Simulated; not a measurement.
Structure search for Sc3C

Computed with DFT PBE, scalar-relativistic, plane waves, PAW. Settings: cutoff 420 eV, Γ-centred meshes spaced at most about 0.3 Å⁻¹, and about 0.25 Å⁻¹ or finer for metals (2π included), Gaussian smearing. No spin polarisation.

The zero of energy is the elements' standard structures at the same level; no fitted shifts are applied.

All energies are static (0 K, no zero-point motion). The comparison covers the computed candidates alone. The reference form of C is held partly by dispersion forces, which this level lacks.

Invented guesses were relaxed alike, and ends that match in structure were merged. ΔE counts from the first row. Coordination counts Sc atoms around C (those within 1.25 times the shortest such distance or 1.15 times the sum of covalent radii; a plus sign parts nearer from farther groups). The ends were matched against large subsets of the Crystallography Open Database and the Materials Project, so a missing match doesn't prove that a structure is unreported.

| # | reached from | type and space group | atoms | Å³/atom | coordination | ΔE (meV/atom) | gap on mesh (eV) | in databases |
| --- | --- | --- | --- | --- | --- | --- | --- | --- |
| 1 | LiMg3 type (P-6m2) | P-6m2 (No. 187) | 4 | 19.4 | C 6 | 0 | 0.00 | no match |
| 2 | Ni3Sn (D0_19) type (P6_3/mmc) | P6_3/mmc (No. 194) | 8 | 23.4 | C 6 | 292 | 0.00 | no match |
| 3 | TiAl3 (D0_22) type (I4/mmm) | TiAl3 (D0_22), I4/mmm (No. 139) | 4 | 16.9 | C 4+8 | 696 | 0.00 | no match |
| 4 | Cu3Au (L1_2) type (Pm-3m) | Cu3Au (L1_2), Pm-3m (No. 221) | 4 | 16.2 | C 12 | 717 | 0.00 | no match |
| 5 | AlNi3 type (Fm-3m) | BiF3 (D0_3), Fm-3m (No. 225) | 4 | 16.7 | C 8+6 | 1062 | 0.00 | no match |

The lowest: Space group P-6m2 (No. 187), hexagonal, a = 3.309 Å, c = 8.195 Å. Sc on a site of symmetry -6m2 has 12 Sc at 3.31–3.38 Å; Sc on a site of symmetry 3m has 3 C at 2.32 Å, 1 Sc at 2.63 Å and 9 Sc at 3.31–3.38 Å; around C lie 6 Sc at 2.32 Å. Its energy over the elements is −0.08 eV/atom. It lies below the elements, which doesn't yet make it stable against other compounds or structures. An observed structure of this formula, if there is one, may be missing.

```yaml
crystal:
  lattice:
    - [3.30858, 0.00000, 0.00000]
    - [-1.65429, 2.86532, 0.00000]
    - [0.00000, 0.00000, 8.19544]
  atoms:
    - { symbol: Sc, position: [0.66667, 0.33333, 0.00000] }
    - { symbol: Sc, position: [0.00000, 0.00000, 0.66049] }
    - { symbol: Sc, position: [0.00000, 0.00000, 0.33951] }
    - { symbol: C, position: [0.66667, 0.33333, 0.50000] }
```

The second: Space group P6_3/mmc (No. 194), hexagonal, a = 8.432 Å, c = 3.036 Å. Sc is surrounded by 2 C at 2.27 Å, 4 Sc at 2.93–3.04 Å and 4 Sc at 3.52 Å; around C lie 6 Sc at 2.27 Å. Counting Sc atoms around C, the first and the second both have C 6. Cells relaxed within their symmetry can be saddle points.

```yaml
crystal:
  lattice:
    - [8.43197, 0.00000, 0.00000]
    - [-4.21598, 7.30230, 0.00000]
    - [0.00000, 0.00000, 3.03579]
  atoms:
    - { symbol: Sc, position: [0.78243, 0.56486, 0.25000] }
    - { symbol: Sc, position: [0.21757, 0.78243, 0.75000] }
    - { symbol: Sc, position: [0.43514, 0.21757, 0.25000] }
    - { symbol: Sc, position: [0.21757, 0.43514, 0.75000] }
    - { symbol: Sc, position: [0.78243, 0.21757, 0.25000] }
    - { symbol: Sc, position: [0.56486, 0.78243, 0.75000] }
    - { symbol: C, position: [0.33333, 0.66667, 0.25000] }
    - { symbol: C, position: [0.66667, 0.33333, 0.75000] }
```

Some structure types and database cells were kept out of the candidates from the start, so a known form may be missing.
